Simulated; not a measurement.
## Relaxing CsCl-type YMg

**The experiment.** The Crystallography Open Database holds a cell as deposited of cubic YMg (space group Pm-3m), temperature not stated (1988): a = 3.797 Å, 27.37 Å³/atom.

Computed with an electronic-structure code (plane waves, PAW, 420 eV cutoff): PBEsol, scalar-relativistic, no spin polarisation, Γ-centred 8×8×8 mesh, 0.05 eV Gaussian smearing; PAW files: the program's generated set soft_2.

The start was a prototype's sites filled with these elements; the Crystallography Open Database holds the compound in this structure.

Starting cell, 1 % over the database's volume:

```xyz
2
Lattice="3.8096 0.0000 0.0000 0.0000 3.8096 0.0000 0.0000 0.0000 3.8096" Properties=species:S:1:pos:R:3 pbc="T T T"
Y     0.0000    0.0000    0.0000
Mg    1.9048    1.9048    1.9048
```

The first steps of the search for zero pressure:

| run | level | k-mesh | kind | V (Å³/atom) | P (GPa) | gap on the mesh (eV) |
| --- | --- | --- | --- | --- | --- | --- |
| 1 | PBEsol | 8×8×8 | fixed cell | 27.64 | -1.6 | metal |

(1) At which volume does PBEsol reach zero pressure?

Answer:

(1) 26.60 Å³/atom, about 3.8 % under the start.

The steps that followed:

| run | level | k-mesh | kind | V (Å³/atom) | P (GPa) | E − E(final) (meV/atom) | gap on the mesh (eV) |
| --- | --- | --- | --- | --- | --- | --- | --- |
| 2 | PBEsol | 8×8×8 | fixed cell | 27.35 | -1.2 | 2.9 | metal |
| 3 | PBEsol | 8×8×8 | fixed cell | 26.60 | 0.0 | 0.0 | metal |

Cell and atoms are those of this level's equilibrium.

The final structure (symmetry read at 0.01 Å). Symmetry: Pm-3m, No. 221, cubic system. Conventional cell: a = 3.761 Å, b = 3.761 Å, c = 3.761 Å, α = 90.00°, β = 90.00°, γ = 90.00°. Around Y (site symmetry m-3m) lie 8 Mg at 3.26 Å. Mg (site symmetry m-3m) has 8 Y at 3.26 Å as nearest neighbours. (Neighbours are counted to 15 % beyond the shortest distance.)

- At the final geometry the gap, band path included, is zero (metallic).
- The equation of state gives B0 = 46 GPa.
- Against the elements' standard states, run alike and uncorrected, the formation energy is -0.11 eV/atom.

**Why it comes out so.**

The calculation's cell holds 21 valence electrons, an odd number. Without magnetic order each band takes two, so one stays part-filled and the crystal must be a metal. (Only strong correlation, outside this picture, could make a Mott insulator of it.)

**Comparison.** The computed cell (3.761 Å, 26.60 Å³/atom) differs from the database's by −2.8 % in volume, about −0.9 % in length. PBEsol was built to cure PBE's overestimate of volumes, and the static lattice lacks thermal expansion. The database's entry may also be off.

The equation of state has an unusual shape (B0′ outside 2.8 to 7.5), so B0 is less sure.

Run times: 8 of the runs behind this (PBEsol single point; inputs of 2 atoms) took 0.68 to 2.6 s of wall time each (median 0.69 s), on 4 threads (processor not recorded). Launch command: `dft run input.yaml --threads 4 --pin off --max-ram 4096MiB --backend cpu --events-out ev --progress --plain --runs-dir out`. The program was a development build.
